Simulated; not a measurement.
**Two states of FeSb**

```
Fe Sb
1.0
     5.48918    2.74459    2.74459
     2.74459    5.48918    2.74459
     2.74459    2.74459    5.48918
Fe Sb
2 2
Direct
  0.00000 0.00000 0.00000
  0.50000 0.50000 0.50000
  0.25000 0.25000 0.25000
  0.75000 0.75000 0.75000
```

The numbers come from plane-wave PAW DFT: PBE, 420 eV, 6×6×6 Γ-centred k points, fermi-dirac occupations (width 0.1 eV). Nothing was relaxed.

State A: Fe1 up, Fe2 up (collinear spin). State B: Fe1 up, Fe2 down (collinear spin).

Which state is lower, and how do they differ?

State A is lower by 29.1 meV an atom at zero smearing; in free energy at this smearing B lies +33.7 meV an atom from A.

| state | free energy (meV/atom) | largest moment in a small sphere (μB) | net moment (μB/cell) | gap on mesh (eV) | pressure (GPa) | largest force (eV/Å) |
| --- | --- | --- | --- | --- | --- | --- |
| A | 0.0 | 2.68 | 5.32 | metal | -4.0 | 0.00 |
| B | 33.7 | 2.67 | 0.00 | metal | -2.9 | 0.00 |

Origin: a known structure type with other elements, at an estimated volume, so it need not be a known compound. Caveats: the k mesh is coarse if the cell is a metal.

Run times: of two timed runs behind this (inputs of 4 atoms), the shorter took 91 s of wall time and the longer 96 s, on one thread (processor not recorded). The program was a development build.
